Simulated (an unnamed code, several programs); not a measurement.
LuAlN2, ordered on the rocksalt lattice (R-3m) with 4 atoms a cell, relaxed with r2SCAN in the unnamed code (plane waves, PAW): it is trigonal, R-3m (No. 166); conventional cell a = 3.140 Å, c = 15.186 Å, 10.81 Å³ an atom. Al has 6 N at 2.13 Å; Lu has 6 N at 2.30 Å; N has 3 Al at 2.13 Å and 3 Lu at 2.30 Å. The cell was then scaled with its shape and fractional coordinates held, which makes it stiffer than a relaxed compression. Values at 0 K without nuclear motion; spin polarisation is off, and the phase may be a hypothetical one.

| V (Å³/atom) | E (meV/atom) |
| --- | --- |
| 10.158 | 29.71 |
| 10.806 | 0.00 |
| 11.130 | 6.36 |
| 11.454 | 24.22 |

Task: Pass a cubic E = c₀ + c₁u + c₂u² + c₃u³, with u = V − 10.887 Å³, through these points.

Result: c₀ = 0.40, c₁ = +10.055, c₂ = 61.856, c₃ = -9.7146 (meV and Å³).

Task: Where is the minimum, and what bulk modulus follows?

Result: dE/du = 0 at u = -0.080, so V₀ = 10.81 Å³. B = V₀ d²E/dV² = 10.81 × (2c₂ + 6c₃u) = 10.81 × 128.363 = 1387 meV/Å³, and 1 meV/Å³ is 0.16022 GPa: 222 GPa. A third-order Birch-Murnaghan fit to all five points gives 10.81 Å³ and 220 GPa.

Task: Predict the energy and the pressure at the withheld volume, 10.482 Å³.

Result: With u = -0.405: E ≈ 7.12 meV and P = −dE/dV ≈ +7.18 GPa. The run gives 7.04 meV and, from its stress, +7.14 GPa.

Run times: 5 of the runs behind this (r2SCAN single point; inputs of 4 atoms) took 4.2 to 4.3 s of wall time each (median 4.3 s), on 2 threads of Arm Neoverse V2. Launch command: `dft run input.yaml --threads 2 --pin off --max-ram 2764MiB --backend cpu --events-out ev --progress --plain --runs-dir out`. The hosts were shared with other jobs. The unnamed code was a development build.
